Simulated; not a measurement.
**BaTiO₃ — ¹³⁷Ba nuclear quadrupole resonance**

Cell: a structure deposited in the COD whose atoms were relaxed with PBE, the cell held.

```xyz
5
Lattice="3.9841 0.0000 0.0000 0.0000 2.8371 2.8458 0.0000 -2.8371 2.8458" Properties=species:S:1:pos:R:3 pbc="T T T"
Ba    0.0000    0.0000    0.0382
Ti    1.9921    0.0000    2.9613
O     0.0000    0.0000    2.7992
O     1.9921   -1.3929    4.2044
O     1.9921    1.3929    4.2044
```

Atom numbers follow the list; atoms alike are taken as one site, whose name carries the number of the first.

All values are calculated (DFT, PBEsol, plane waves and PAW, scalar-relativistic, 420 eV cutoff, Γ-centred 8×8×8 k-points, Fermi–Dirac smearing 0.02 eV), not measured.

¹³⁷Ba: I = 3/2, Q = 236.0 mb (year-2017 value). Static lattice, zero field.

(1) Predict the zero-field ¹³⁷Ba lines of each site.

(2) And for 135Ba (I = 3/2, Q = 153.0 mb) on Ba?

Results:

(1) For I = 3/2 there is one line, ν = (|C_Q|/2)(1 + η²/3)^½.

```
site  atoms  V_zz (10²¹ V/m²)  C_Q (MHz)     η  line frequencies (MHz)
  Ba      1              0.56       3.17  0.46                    1.64
```

(2) C_Q scales with Q to 2.06 MHz, with lines at 1.06 MHz.

Without spin–orbit coupling (the program notes it for Ba) the gradients can shift by some per cent, and by up to a factor of two, as the program warns.

Timing: the run behind this (5 atoms in its input) took 17 s on one thread of Intel Xeon Platinum 8488C (Sapphire Rapids), with a peak memory of 0.55 GiB. Launch command: `dft run input.yaml --threads 1 --pin off --max-ram 3072MiB --backend cpu --events-out ev --progress --plain --runs-dir out`. The host was shared, so the time is rough. The program was a development build.
